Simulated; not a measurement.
Level of theory: DFT PBE, scalar-relativistic, plane waves, PAW. All cells share a 420 eV cutoff and Γ-centred k meshes spaced at most about 0.3 Å⁻¹ (about 0.25 or finer for metals, 2π included). No spin polarisation.

These are static total energies at zero pressure.

Two relaxed structures of Al₄Sn₃:

A.

```
CELL_PARAMETERS angstrom
3.98455 0.00000 0.00000
0.00000 3.43860 5.86306
0.00000 -3.43860 5.86306
ATOMIC_POSITIONS crystal
Al 0.50000 0.38854 0.38854
Al 0.00000 0.30171 0.71466
Al 0.50000 0.63772 0.63772
Al 0.00000 0.71466 0.30171
Sn 0.00000 0.01524 0.48688
Sn 0.50000 0.94018 0.94018
Sn 0.00000 0.48688 0.01524
```

B.

```
CELL_PARAMETERS angstrom
-2.69054 2.69054 5.65156
2.69054 -2.69054 5.65156
2.69054 2.69054 -5.65156
ATOMIC_POSITIONS crystal
Al 0.00000 0.50000 0.50000
Al 0.12234 0.12234 0.00000
Al 0.50000 0.00000 0.50000
Al 0.87766 0.87766 0.00000
Sn 0.25000 0.75000 0.50000
Sn 0.50000 0.50000 0.00000
Sn 0.75000 0.25000 0.50000
```

Question: Which form is favoured at zero pressure, and by what margin per atom?

Answer: A is lower, by 50 meV/atom. A has space group Amm2 (No. 38), 23.0 Å³/atom and no gap on its mesh; B has space group I4/mmm (No. 139), 23.4 Å³/atom and no gap. Counting all near atoms (those within 1.25 times the shortest distance at each site; a plus sign parts nearer from farther groups; a slash parts the counts of unlike sites), A has Al 9/9+1/9+2, Sn 9/4+7 and B has Al 8/9, Sn 4/6. Even the lower one lies +0.17 eV/atom against the reference forms of the elements (uncorrected), so neither is stable at this level. Origin: A, invented, then shaken at random and relaxed again; B, invented. The lowest form computed isn't among them: it has Al and Sn ordered on fcc sites, space group R-3m (No. 166), 22.2 Å³/atom and lies 25 meV/atom below the best shown.

Cells relaxed within their symmetry can be saddle points. Some structure types and database cells were kept out of the candidates from the start, so a known form may be missing.
